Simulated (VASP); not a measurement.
## VASP 6.6.1, PBE single-point calculation, NaYSe$_{2}$ (I-III-VI2 or I-V-VI2 ordering on rocksalt lattice)

INCAR

```
PREC = Accurate
GGA = PE
LCHARG = .FALSE.
NBANDS = 23
SIGMA = 0.02
LASPH = .TRUE.
LREAL = .FALSE.
ENCUT = 520
ISMEAR = -1
NSW = 0
IBRION = -1
EDIFF = 1E-7
LWAVE = .FALSE.
NELM = 120
ISIF = 2
```

KPOINTS

```
KPOINTS created by Atomic Simulation Environment
0
Gamma
8 8 8
0 0 0
```

KPOINTS_OPT

```
special points
10
Reciprocal
0.0000000000 0.0000000000 0.0000000000 1
0.5000000000 0.0000000000 0.0000000000 1
0.5000000000 0.1864562769 -0.1864562769 1
0.8135437231 0.5000000000 0.1864562769 1
0.5000000000 0.5000000000 0.5000000000 1
0.3432281384 0.0000000000 -0.3432281384 1
0.6567718616 0.3432281384 0.0000000000 1
0.5000000000 0.5000000000 0.0000000000 1
0.6567718616 0.6567718616 0.1864562769 1
0.8135437231 0.3432281384 0.3432281384 1
```

POSCAR

```
Na Y  Se
 1.0000000000000000
     2.0664772138455025    1.1930811756879278    6.9247762305620268
    -2.0664772138455025    1.1930811756879278    6.9247762305620268
    -0.0000000000000000   -2.3861623513758570    6.9247762305620268
 Na  Y   Se
   1   1   2
Cartesian
  2.0664772138455025  1.1930811756879278  6.9247762305620268
 -0.0000000000000000 -0.0000000000000009 10.3871643458430416
 -0.0000000000000000 -0.0000000000000004  5.0629574099706431
 -0.0000000000000000 -0.0000000000000012 15.7113712817154401
```

VASP ran with the recommended PBE PAW datasets (30 valence electrons in the cell).

Command

```
mpirun -np 1 vasp_std
```

From OUTCAR

```
k-points           NKPTS =     65   k-points in BZ     NKDIM =     65   number of bands    NBANDS=     23

   NELECT =      30.0000    total number of electrons

   dimension x,y,z NGX =    54 NGY =   54 NGZ =   54
   dimension x,y,z NGXF=   108 NGYF=  108 NGZF=  108

  energy-cutoff  :      520.00
  volume of cell :      102.44
      direct lattice vectors                 reciprocal lattice vectors
     2.066477214  1.193081176  6.924776231     0.241957664  0.139694323  0.048136333
    -2.066477214  1.193081176  6.924776231    -0.241957664  0.139694323  0.048136333
     0.000000000 -2.386162351  6.924776231     0.000000000 -0.279388645  0.048136333

 k-points in reciprocal lattice and weights: KPOINTS created by Atomic Simulation Env
   0.00000000  0.00000000  0.00000000       0.002
   0.12500000  0.00000000  0.00000000       0.012
   0.25000000  0.00000000  0.00000000       0.012
   0.37500000  0.00000000  0.00000000       0.012
   0.50000000  0.00000000  0.00000000       0.006
   0.12500000  0.12500000  0.00000000       0.012
   0.25000000  0.12500000  0.00000000       0.023
   0.37500000  0.12500000  0.00000000       0.023
   ...

 E-fermi :   2.4009

 k-point     1 :       0.0000    0.0000    0.0000
  band No.  band energies     occupation
      1     -40.0798      2.00000
      2     -20.9282      2.00000
      3     -20.9255      2.00000
      4     -20.9255      2.00000
      5     -20.1148      2.00000
      6     -20.0037      2.00000
      7     -20.0037      2.00000
      8     -10.0167      2.00000
      9      -9.2529      2.00000
     10      -1.4928      2.00000
     11       0.3674      2.00000
     12       0.3674      2.00000
     13       1.7792      2.00000
     14       1.9310      2.00000
     15       1.9310      2.00000
     16       4.8918      0.00000
     17       4.8918      0.00000
     18       5.1879      0.00000
     19       5.2329      0.00000
     20       6.6700      0.00000
     21       7.1272      0.00000
     22       7.1272      0.00000
     23      10.1223      0.00000

 k-point     2 :       0.1250    0.0000    0.0000
  band No.  band energies     occupation
      1     -40.0786      2.00000
      2     -20.9277      2.00000
      3     -20.9271      2.00000
      4     -20.9258      2.00000
      5     -20.1091      2.00000
      6     -20.0265      2.00000
      7     -20.0082      2.00000
      8      -9.9214      2.00000
      9      -9.2646      2.00000
     10      -1.3208      2.00000
     11       0.1206      2.00000
     12       0.3986      2.00000
     13       1.1902      2.00000
     14       1.7265      2.00000
     15       1.8006      2.00000
     16       4.7938      0.00000
     17       5.1932      0.00000
     18       5.2981      0.00000
     19       5.9408      0.00000
     20       6.4718      0.00000
     21       7.0746      0.00000
     22       7.8836      0.00000
     23       9.7318      0.00000

 k-point     3 :       0.2500    0.0000    0.0000
  band No.  band energies     occupation
      1     -40.0759      2.00000
      2     -20.9313      2.00000
      3     -20.9268      2.00000
      4     -20.9264      2.00000
      5     -20.0965      2.00000
      6     -20.0794      2.00000
      7     -20.0193      2.00000
      8      -9.6895      2.00000
      9      -9.2833      2.00000
     10      -0.9084      2.00000
     11      -0.2123      2.00000
     12       0.0331      2.00000
     13       0.4420      2.00000
     14       1.3818      2.00000
     15       1.4864      2.00000
     16       4.5222      0.00000
     17       5.6552      0.00000
     18       5.7596      0.00000
     19       6.4042      0.00000
     20       7.1212      0.00000
     21       7.6181      0.00000
     22       8.2066      0.00000
     23       9.8737      0.00000

 k-point     4 :       0.3750    0.0000    0.0000
  band No.  band energies     occupation
      1     -40.0732      2.00000
      2     -20.9354      2.00000
      3     -20.9277      2.00000
      4     -20.9251      2.00000
      5     -20.1354      2.00000
      6     -20.0797      2.00000
      7     -20.0303      2.00000
      8      -9.4867      2.00000
      9      -9.2539      2.00000
     10      -0.9673      2.00000
     11      -0.4905      2.00000
     12      -0.1278      2.00000
     13       0.4149      2.00000
     14       0.9167      2.00000
     15       1.1933      2.00000
     16       4.2970      0.00000
     17       6.2089      0.00000
     18       6.3061      0.00000
     19       6.7238      0.00000
     20       7.3233      0.00000
     21       7.7296      0.00000
     22       8.7329      0.00000
     23       9.3410      0.00000

 k-point     5 :       0.5000    0.0000    0.0000
  band No.  band energies     occupation
      1     -40.0720      2.00000
      2     -20.9371      2.00000
      3     -20.9281      2.00000
      4     -20.9246      2.00000
      5     -20.1571      2.00000
      6     -20.0739      2.00000
      7     -20.0348      2.00000
      8      -9.4412      2.00000
      9      -9.1967      2.00000
     10      -1.2499      2.00000
     11      -0.4467      2.00000
     12      -0.0004      2.00000
     13       0.3789      2.00000
     14       0.6674      2.00000
     15       1.1542      2.00000
     16       4.2195      0.00000
     17       6.3968      0.00000
     18       6.4132      0.00000
     19       7.4268      0.00000
     20       7.4435      0.00000
     21       7.4806      0.00000
     22       8.5243      0.00000
     23       8.5511      0.00000

 k-point     6 :       0.1250    0.1250    0.0000
  band No.  band energies     occupation
      1     -40.0786      2.00000
      2     -20.9277      2.00000
      3     -20.9272      2.00000
      4     -20.9258      2.00000
      5     -20.1091      2.00000
      6     -20.0265      2.00000
      7     -20.0082      2.00000
      8      -9.9156      2.00000
      9      -9.2720      2.00000
     10      -1.2947      2.00000
     11       0.1241      2.00000
     12       0.3975      2.00000
     13       1.1370      2.00000
     14       1.7353      2.00000
     15       1.7907      2.00000
     16       4.7863      0.00000
     17       5.1732      0.00000
     18       5.3018      0.00000
     19       6.0786      0.00000
     20       6.4409      0.00000
     21       7.0352      0.00000
     22       7.9129      0.00000
     23       9.7212      0.00000

 k-point     7 :       0.2500    0.1250    0.0000
  band No.  band energies     occupation
      1     -40.0767      2.00000
      2     -20.9299      2.00000
      3     -20.9269      2.00000
      4     -20.9266      2.00000
      5     -20.0993      2.00000
      6     -20.0625      2.00000
      7     -20.0185      2.00000
      8      -9.7458      2.00000
      9      -9.2932      2.00000
     10      -0.9854      2.00000
     11      -0.1398      2.00000
     12       0.2325      2.00000
     13       0.5613      2.00000
     14       1.3104      2.00000
     15       1.6303      2.00000
     16       4.9680      0.00000
     17       5.0845      0.00000
     18       5.6663      0.00000
     19       6.3911      0.00000
     20       6.7528      0.00000
     21       7.5352      0.00000
     22       8.7244      0.00000
     23       9.5652      0.00000

 k-point     8 :       0.3750    0.1250    0.0000
  band No.  band energies     occupation
      1     -40.0740      2.00000
      2     -20.9336      2.00000
      3     -20.9281      2.00000
      4     -20.9255      2.00000
      5     -20.1111      2.00000
      6     -20.0848      2.00000
      7     -20.0351      2.00000
      8      -9.5184      2.00000
      9      -9.2935      2.00000
     10      -0.7454      2.00000
     11      -0.5109      2.00000
     12      -0.0739      2.00000
     13       0.3774      2.00000
     14       0.9278      2.00000
     15       1.2054      2.00000
     16       4.6976      0.00000
     17       5.6250      0.00000
     18       6.1975      0.00000
     19       6.3717      0.00000
     20       7.1599      0.00000
     21       8.6612      0.00000
     22       8.8001      0.00000
     23       9.5662      0.00000

 ...

  Total        0.3487202      0.3487202      0.5113908      0.0000000     -0.0000000      0.0000000
  in kB        5.4541872      5.4541872      7.9984511      0.0000000     -0.0000000      0.0000000
  external PRESSURE =       6.3022752 kB  Pullay stress =       0.0000000 kB

 POSITION                                       TOTAL-FORCE (eV/Angst)
 -----------------------------------------------------------------------------------
      0.00000      0.00000      0.00000         0.000000      0.000000     -0.000000
      0.00000     -0.00000     10.38716        -0.000000      0.000000     -0.000000
      0.00000     -0.00000      5.06296         0.000000     -0.000000      0.008511
      0.00000     -0.00000     15.71137         0.000000      0.000000     -0.008511
 -----------------------------------------------------------------------------------
    total drift:                                0.000000     -0.000000      0.000000

  FREE ENERGIE OF THE ION-ELECTRON SYSTEM (eV)
  ---------------------------------------------------
  free  energy   TOTEN  =       -21.6467655242 eV

  energy  without entropy=      -21.6467655242  energy(sigma->0) =      -21.64676552
```

```yaml
gap_between_bands_v_and_c: 1.86 eV
least_direct_gap: 2.78 eV
pressure: 0.6 GPa
```

Band v is the last that the valence electrons fill when counted band by band, and c is the next.

The run took about 7.4 min on one core of a shared host (Intel Xeon Platinum 8488C) and held 0.52 GiB at most.
